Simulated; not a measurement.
# Stability checks on a candidate for PbS

The cell was found from a structure generator's guess, not taken from experiment.

The calculation used DFT PBE, scalar-relativistic, plane waves, PAW. Settings of the last relaxation (4-atom cell): 420 eV, 12×12×6 k points, Gaussian smearing of 0.10 eV, no spin polarisation.

```xyz
4
Lattice="4.1551 0.0000 0.0000 -2.0775 3.5984 0.0000 0.0000 0.0000 7.3615" Properties=species:S:1:pos:R:3 pbc="T T T"
Pb    0.0000    0.0000    3.6807
Pb    0.0000    0.0000    0.0000
S     2.0775    1.1995    1.8404
S     0.0000    2.3989    5.5211
```

Formation energies are uncorrected and refer to the elements' standard structures at the same level.

Task: These tests were run: energy against the elements; phonons on a 2×2×1 q mesh. What do they show?

Result:

```tsv
test	result
energy against the elements	−0.49 eV/atom
phonons on a 2×2×1 q mesh	imaginary modes down to 66i cm⁻¹
```

It fails one test: phonons on a 2×2×1 q mesh. So it isn't even a local minimum.

Spin–orbit coupling, which can matter for Pb, is left out. The reference form of S is held partly by dispersion forces, which this level lacks. The run for the phonons used a 12×12×6 k mesh and Fermi–Dirac smearing of 0.15 eV.

Wall times, where recorded: PBE single point (4 atoms), 2.3 s; PBE cell relaxation (2 runs, 4 atoms), 23 to 35 s each; PBE phonon run, 9.6 min. They ran on one thread of Arm Neoverse V2. The times give a sense of scale, and aren't a controlled comparison. The hosts were shared, and the program was a development build.
